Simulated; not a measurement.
All numbers below come from DFT PBE, scalar-relativistic, plane waves, PAW. All cells share a 420 eV cutoff and Γ-centred k meshes spaced at most about 0.3 Å⁻¹ (about 0.25 or finer for metals, 2π included). No spin polarisation.

All energies are static (0 K, no zero-point motion).

Two relaxed structures of BeCd2Se3:

A.

```
CELL_PARAMETERS angstrom
3.70491 0.00000 0.00000
0.00000 3.70491 0.00000
0.00000 0.00000 11.92980
ATOMIC_POSITIONS crystal
Be 0.00000 0.00000 0.00000
Cd 0.50000 0.00000 0.41030
Cd 0.00000 0.50000 0.58970
Se 0.50000 0.00000 0.65048
Se 0.00000 0.50000 0.34952
Se 0.50000 0.50000 0.00000
```

B.

```
CELL_PARAMETERS angstrom
4.01465 0.00000 0.00000
-2.00733 3.47679 0.00000
0.00000 0.00000 9.13393
ATOMIC_POSITIONS crystal
Be 0.00000 0.00000 0.00000
Cd 0.33333 0.66667 0.12947
Cd 0.66667 0.33333 0.87053
Se 0.00000 0.00000 0.50000
Se 0.66667 0.33333 0.31361
Se 0.33333 0.66667 0.68639
```

Question: Which is lower in energy, and by how much?

Answer: A is lower, by 0.37 eV/atom. A has space group P-4m2 (No. 115), 27.3 Å³/atom and no gap on its mesh; B has space group P-3m1 (No. 164), 21.2 Å³/atom and no gap. Counting Se atoms around Be and Cd (those within 1.25 times the shortest such distance or 1.15 times the sum of covalent radii; a plus sign parts nearer from farther groups; the shortest distance is added where it is long for a bond), A has Be 4 from 2.6 Å, Cd 5 and B has Be 6+2 from 3.7 Å, Cd 3. In A, around Be lie 4 Se at 2.62 Å; Cd is surrounded by 5 Se at 2.72–2.87 Å; Se on a site of symmetry 2mm has 5 Cd at 2.72–2.87 Å; 1 more site not described. In B, around Be lie 6 Cd at 2.60 Å; Cd has 3 Be at 2.60 Å, 3 Se at 2.86 Å and 3 Cd at 3.31 Å; around Se on a site of symmetry -3m lie 6 Se at 2.88 Å; 1 more site not described. Both come from invented guesses. The lowest form computed isn't among them: it has space group P4mm (No. 99), 22.4 Å³/atom and lies 44 meV/atom below the best shown.

Weakly bound directions are ill-defined at this level, which has no dispersion term (P-4m2), and this can change margins and order among such cells. The zero gap of P-4m2 may come from the functional, which often closes small gaps. Cells relaxed within their symmetry can be saddle points. Some candidate types were left out of the draw beforehand, so a known form may be missing.
